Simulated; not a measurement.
# Screened interactions in PtF3 (honeycomb trihalide sheet)

How strongly is the local Coulomb interaction screened in PtF3 (honeycomb trihalide sheet)?

Calculated with an electronic-structure code; non-magnetic PBEsol, then constrained RPA, plane waves, PAW.

**1. The starting structure**

The cell holds 8 atoms: 2 Pt and 6 F. Cell: a = 5.738 Å, b = 5.738 Å, c = 28.515 Å, α = 90.0°, β = 90.0°, γ = 120.0°. Vacuum lies along c.

The structure was relaxed with PBEsol. The structure was generated from a model, not taken from a measurement. The runs that relaxed it are not among those shown. The program's search for lower electronic states was switched off, so nothing shows that the state found is the lowest. Spin-orbit coupling is left out unless a step names it. The default PAW set here is soft_2. Its files were made with PBE. The Coulomb interaction is cut off across the vacuum.

**2. PBEsol bands and orbital weights**

This step: DFT, PBEsol, plane waves, PAW.

File input.yaml:

```yaml
crystal:
  lattice:
    - [4.68466409, -2.34233204, 2.34233204]
    - [-2.34233204, -2.34233204, -4.68466409]
    - [16.4632584, 16.4632584, -16.4632584]
  atoms:
    - { symbol: Pt, position: [0.3333333333, 0.6666666667, 0.3218914824] }
    - { symbol: Pt, position: [0.6666666667, 0.3333333333, 0.3218914824] }
    - { symbol: F, position: [0.3592576517, 0.0, 0.3539471074] }
    - { symbol: F, position: [0.0, 0.3592576517, 0.3539471074] }
    - { symbol: F, position: [0.6407423483, 0.6407423483, 0.3539471074] }
    - { symbol: F, position: [0.6407423483, 0.0, 0.2898358575] }
    - { symbol: F, position: [0.0, 0.6407423483, 0.2898358575] }
    - { symbol: F, position: [0.3592576517, 0.3592576517, 0.2898358575] }
  periodic: [true, true, false]
kpoints:
  mp_grid: { grid: [6, 6, 1] }
  band_path:
    path:
      - [0.0, 0.0, 0.0]
      - [0.5, 0.0, 0.0]
      - [0.33333333, 0.33333333, 0.0]
      - [0.0, 0.0, 0.0]
    npoints: 10
hamiltonian:
  xc: pbesol
scf:
  occupations: { method: gaussian, width: 0.08 }
  n_extra_bands: 24
  max_iter: 150
  lower_state_search: "off"
output:
  eigenvalues: true
  forces: true
  stress: true
  fatbands: true
  write_density: true
  write_potential: true
  elf: true
  volumetric_format: npy
```

The run is started by

```console
$ dft run input.yaml --threads 4 --pin off --max-ram 14745MiB --backend cpu --events-out ev --progress --plain --runs-dir out
```

Numbers of over 12 decimals in the logs are rounded to 6 here.

The program printed:

```text
Warning: crystal.periodic: the lattice vector that does not repeat stood 1e-7° off the slab's normal, 28.515 Å along it as the deck builds it. The run solves the slab on a vector along the normal, 28.515 Å long, with every atom where it was (on the deck's vector they left 26.69 Å outside them, and the widest stretch free of ions among them is 0.91 Å). A fractional position that the run reports is one of the run's cel [...]
crystal.periodic: the lattice vector that does not repeat stood 1e-7° off the slab's normal, 28.515 Å along it as the deck builds it. The run solves the slab on a vector along the normal, 28.515 Å long, with every atom where it was (on the deck's vector they left 26.69 Å outside them, and the widest stretch free of ions among them is 0.91 Å). A fractional position that the run reports is one of the run's cell, which  [...]
scf.n_extra_bands = 24 over 39 filled bands (N_el = 78.0): the run solves 63 bands
Engine: dft, aarch64-unknown-linux-gnu
Pseudopotentials: kind: paw
Pseudopotential: Pt, paw, valence charge 18, recommended cutoff 420 eV (normal), Pt.paw
Pseudopotential: F, paw, valence charge 7, recommended cutoff 420 eV (normal), F.paw
Functional definition: PBEsol
  exchange = pbesol_x
  correlation = pbesol_c
Crystal: 8 atoms, lattice volume = 812.934 Å³
Basis set: ecut = 420 eV, 15959 PW (Γ), exchange–correlation on 80×80×384 points (8 copies of the dense FFT grid, shifted against one another)
Bands: 63, of which v1, the nominal top of the filled ones, is band 39 counted from 1 (38 counted from 0)
Symmetry: 12 space group operations
Space group: P-31m (ITA 162), of the structure as read, at distance tolerance 9.3e-5 Å
k-points: 7 of 36
Non-local potential: Pt, projectors of the file, l = 0: 3, l = 1: 2, l = 2: 2, l = 3: 1
Non-local potential: F, projectors of the file, l = 0: 2, l = 1: 2, l = 2: 1
PAW form: soft (Blöchl's): semilocal exchange-correlation on the pseudo side does not see the compensation charge
PAW frozen core: Pt, regenerated for the run's functional, and the local potential with it (the file was generated under x = pbe(κ = 0.804, μ = 0.219515), c = pbe(β = 0.066725))
PAW frozen core: F, regenerated for the run's functional, and the local potential with it (the file was generated under x = pbe(κ = 0.804, μ = 0.219515), c = pbe(β = 0.066725))
PAW one-centre angular grid: Pt, 590 points (default); XC on 64 Gauss nodes
PAW one-centre angular grid: F, 110 points (default); XC on 64 Gauss nodes
Initial density: superposition of atomic densities (neutral atoms: chi_scale 0, normalization atom), corrected by the library's trained network
Initial wavefunctions: pseudopotential atomic-orbital guess
Functional: x = pbesol(κ = 0.804, μ = 0.123457), c = pbesol(β = 0.046)
SCF iter   1: F=—  HF=-29561.404894 eV  |F-HF|=—  |Δ(HF+E_count)|=         —  Δρ=7.04e-3  dr2=2.67e-1  ethr=1.77e-3  ⟨swp⟩=8.4  Hψ=2406  notcnv=0  defer=86
preconditioner: auto → LDOS  [metal: Δε(μ)=0.046 eV  Ē_g=15.972 eV  σ=0.080 eV  W_gap=0.30  n_scr=94 (ndim 8)  ℏωp=10.3 eV  f_vac=0.842  D(μ)=5.25/eV (n_scr^D=8)  β→1.0]
SCF iter   2: F=—  HF=-29561.360969 eV  |F-HF|=—  |Δ(HF+E_count)|=   4.39e-2  Δρ=4.30e-3  dr2=7.76e-2  ethr=3.42e-4  ⟨swp⟩=2.7  Hψ=828  notcnv=0  defer=117
SCF iter   3: F=—  HF=-29561.347091 eV  |F-HF|=—  |Δ(HF+E_count)|=   1.39e-2  Δρ=2.18e-3  dr2=3.36e-2  ethr=9.95e-5  ⟨swp⟩=2.9  Hψ=757  notcnv=0  defer=117
SCF iter   4: F=—  HF=-29561.345914 eV  |F-HF|=—  |Δ(HF+E_count)|=   1.18e-3  Δρ=1.06e-3  dr2=9.18e-3  ethr=4.30e-5  ⟨swp⟩=1.7  Hψ=396  notcnv=0  defer=117
SCF iter   5: F=—  HF=-29561.346589 eV  |F-HF|=—  |Δ(HF+E_count)|=   6.75e-4  Δρ=2.44e-4  dr2=1.92e-4  ethr=1.18e-5  ⟨swp⟩=2.6  Hψ=619  notcnv=0  defer=117
SCF iter   6: F=—  HF=-29561.346689 eV  |F-HF|=—  |Δ(HF+E_count)|=   1.00e-4  Δρ=5.05e-5  dr2=1.59e-5  ethr=2.46e-7  ⟨swp⟩=3.1  Hψ=702  notcnv=0  defer=117
SCF iter   7: F=—  HF=-29561.347000 eV  |F-HF|=—  |Δ(HF+E_count)|=   3.11e-4  Δρ=1.32e-5  dr2=1.29e-6  ethr=2.03e-8  ⟨swp⟩=2.9  Hψ=691  notcnv=0  defer=117
SCF iter   8: F=—  HF=-29561.347001 eV  |F-HF|=—  |Δ(HF+E_count)|=   7.27e-7  Δρ=6.20e-6  dr2=1.94e-7  ethr=1.66e-9  ⟨swp⟩=2.7  Hψ=658  notcnv=0  defer=117
SCF iter   9: F=-29561.347001 eV  HF=-29561.347001 eV  |F-HF|=2.16e-8  |Δ(HF+E_count)|=   2.46e-7  Δρ=5.36e-7  dr2=1.20e-9  ethr=1.28e-10  ⟨swp⟩=40.7  Hψ=6047  notcnv=0
SCF 1 converged in 9 iterations: F = -29561.347001 eV  dr2 = 1.20e-9
  greatest PAW one-centre occupation: 1.000 electrons in one spin orbital (limit 2), on the Pt atom at site 1 (counted from 0), in its partial waves of l = 0
NSCF: frozen V_eff on 31 k-points
WARN: The output density's exchange-correlation potential varies sharply where the density is thin. Do not read a vacuum level from v_tot or v_xc, or from such a field of the output density. On a cell that repeats whose density bears no net charge and no dipole along the vacuum's axis use v_es (v_loc + v_h of the components); under efield.dipole_correction with no amplitude use v_es + v_field, which holds any externa [...]
SCF converged after 9 iterations
Free energy (F): -29561.347001 eV
Harris-Foulkes:  -29561.347001 eV  (|F-HF|=2.16e-8)
Internal energy: -29561.329206 eV  (E = F + TS)
E sigma→0 (E₀):  -29561.338104 eV
Entropy (-TS):   -0.017795 eV (-2.224 meV/atom)
Fermi energy:    -6.255784 eV
--- Per-component energies (eV) ---
  E_band       = -2050.003690
  E_kinetic    = 2493.191628
  E_local      = -129026.207848  (includes V_loc(G=0)·N_el)
  E_nonlocal   = 853.758169
  E_hartree    = 62898.920158
  E_xc         = -980.603424
  E_vxc        = -1197.460494  (∫ρ·V_xc dr)
  E_paw        = -19791.273333  (= ΣΔE_a)
  E_vpaw       = -971.138201  (= ΣTr[D̂ρ^β])
  E_aug_tail   = 0.012752  (compensation charges beyond the density's cutoff)
  E_ewald      = 53990.044073
  E_core_change = 0.828618  (= ΣΔE_core)
  E_smearing   = -0.017795  (= −TS)
  E_closure    = 0.000000  (closes the sum)
  Σ components = -29561.347001   (vs F -29561.347001, Δ=0.00e0)
--- Forces (eV/Å), atoms counted from 1 ---
  atom   1  Pt    -0.00000000    -0.00000000    -0.00000000
  atom   2  Pt     0.00000000     0.00000000     0.00000000
  atom   3  F      0.00124711     0.00407361    -0.00407361
  atom   4  F      0.00407361     0.00407361    -0.00124711
  atom   5  F      0.00407361     0.00124711    -0.00407361
  atom   6  F     -0.00124711    -0.00407361     0.00407361
  atom   7  F     -0.00407361    -0.00407361     0.00124711
  atom   8  F     -0.00407361    -0.00124711     0.00407361
  max |Σ_I F_I| component: 1.60e-17 eV/Å
--- 2D stress c σ (N/m, compression-positive) ---
        0.007843      -0.003922       0.003922
       -0.003922       0.007843       0.003922
        0.003922       0.003922       0.007843
  P = ½ c Tr σ = 0.0118 N/m
--- Band table (eV; the first three rows and the last of 7) ---
  k-point 0: bands = [... 35 lower, -7.9620, -7.9620, -7.6804, -6.2606, -6.2606, -5.1636, -5.1636, -3.1196, ... 20 higher]
  k-point 1: bands = [... 35 lower, -7.8902, -7.8842, -7.7029, -6.3006, -6.2144, -5.2506, -5.1505, -2.8695, ... 20 higher]
  k-point 2: bands = [... 35 lower, -7.8461, -7.7996, -7.7789, -6.3668, -6.1346, -5.3981, -5.1369, -2.1867, ... 20 higher]
  k-point 6: bands = [... 35 lower, -8.0300, -8.0300, -7.7821, -6.4499, -5.8110, -5.8110, -4.9889, -0.9579, ... 20 higher]
  ° read free of the cell's end (the report's vacuum.weakly_bound_levels)
  °? not known for the slab's own: over its row's bound_up_to_ev there, or no deeper under its free states than its continued_xc_part_ev in size
```

Wall time 28 s (4 threads of Arm Neoverse V2, shared host); peak memory 1.7 GiB.

The electronic bands at the labelled points (eV, zero at the Fermi level):

| point | band 36 | band 37 | band 38 | band 39 | band 40 | band 41 | band 42 | band 43 |
| --- | --- | --- | --- | --- | --- | --- | --- | --- |
| Γ | -1.71 | -1.71 | -1.42 | 0.00 | 0.00 | 1.09 | 1.09 | 3.14 |
| halfway | -1.60 | -1.58 | -1.48 | -0.08 | 0.08 | 0.93 | 1.11 | 3.68 |
| M | -1.64 | -1.56 | -1.51 | -0.14 | 0.15 | 0.80 | 1.12 | 4.74 |
| halfway | -1.68 | -1.65 | -1.52 | -0.17 | 0.25 | 0.66 | 1.21 | 4.88 |
| K | -1.77 | -1.77 | -1.53 | -0.19 | 0.44 | 0.44 | 1.27 | 5.30 |
| halfway | -1.63 | -1.56 | -1.49 | -0.11 | 0.13 | 0.85 | 1.15 | 3.85 |
| Γ | -1.71 | -1.71 | -1.42 | 0.00 | 0.00 | 1.09 | 1.09 | 3.14 |

Of the projections kept (Pt 5d, F 2p), the largest for each band there; the rest of the weight can lie on other orbitals:

| point | band 36 | band 37 | band 38 | band 39 | band 40 | band 41 | band 42 | band 43 |
| --- | --- | --- | --- | --- | --- | --- | --- | --- |
| Γ | Pt 5d 0.68 | Pt 5d 0.68 | Pt 5d 0.65 | Pt 5d 0.65 | Pt 5d 0.65 | Pt 5d 0.59 | Pt 5d 0.59 | F 2p 0.11 |
| M | Pt 5d 0.70 | Pt 5d 0.66 | Pt 5d 0.64 | Pt 5d 0.64 | Pt 5d 0.63 | Pt 5d 0.61 | Pt 5d 0.58 | F 2p 0.16 |
| K | Pt 5d 0.69 | Pt 5d 0.69 | Pt 5d 0.66 | Pt 5d 0.63 | Pt 5d 0.62 | Pt 5d 0.62 | Pt 5d 0.59 | F 2p 0.16 |
| Γ | Pt 5d 0.68 | Pt 5d 0.68 | Pt 5d 0.65 | Pt 5d 0.65 | Pt 5d 0.65 | Pt 5d 0.59 | Pt 5d 0.59 | F 2p 0.11 |

Valence density in the ca plane at fractional y = 0.333, with atoms of Pt and F within 0.2 Å of it. It is the smooth field of the valence electrons, not physical close to the nuclei.

Ten steps, logarithmic in the rise over the least value, from '0' (0 e/Å³) to '9' (11 e/Å³), each cell a mean:
```
00000000000000000000001258984100000000000000
00000000000000000000012345652000000000000000
00000000000000000000125654321000000000000000
00000000000000000000247987420000000000000000
00000000000000000001258998520000000000000000
00000000000000000001258998520000000000000000
00000000000000000001236776310000000000000000
00000000000000000002454443210000000000000000
00000000000000000014786421000000000000000000
00000000000000000025898420000000000000000000
00000000000000000014787410000000000000000000
00000000000000000002443211000000000000000000
00000000000000000000111112321000000000000000
00000000000000000000000135753100000000000000
00000000000000000000000258984100000000000000
```
Columns run along c (16.0 Å, from fractional 0.03 to 0.59 of the cell), rows up along a (5.7 Å). Atoms in or near the plane, at fractional coordinates: Pt at (0.32, 0.67), F at (0.35, 0.00), F at (0.29, 0.36).

ELF in the ca plane at fractional y = 0.333, with atoms of Pt and F within 0.2 Å of it. It is the smooth field of the valence electrons, not physical close to the nuclei.

Ten even steps from '0' (0.00) to '9' (0.81), each cell a mean:
```
00000000000000000000000279899520000000000000
00000000000000000000012237886310000000000000
00000000000000000000135532321000000000000000
00000000000000000001357865320000000000000000
00000000000000000002468887641000000000000000
00000000000000000001357787531000000000000000
00000000000000000001123576310000000000000000
00000000000000000024564233100000000000000000
00000000000000000258988511000000000000000000
00000000000000000269979720000000000000000000
00000000000000000259999610000000000000000000
00000000000000000135786200000000000000000000
00000000000000000001221013543100000000000000
00000000000000000000000159997410000000000000
00000000000000000000000289899620000000000000
```
Columns run along c (16.0 Å, from fractional 0.03 to 0.59 of the cell), rows up along a (5.7 Å). Atoms in or near the plane, at fractional coordinates: Pt at (0.32, 0.67), F at (0.35, 0.00), F at (0.29, 0.36).

(Part 1 of 2 ends here.)

[Paths, hosts, dates, memory and timing lines, banners, echoed tables and standing remarks are left out of the program output.]

[Logs are printed without paths, hosts, clocks, repeated set-up lines and the standing remarks that a program may print on its own settings, such as how far it seeks lower states.]

[Runs of the session that timed out or met a known fault of the program may be left out.]

[Hosts, paths, dates, database ids (printed as entryN), source tags and the programs' standing remarks are cut or masked in the printed files.]
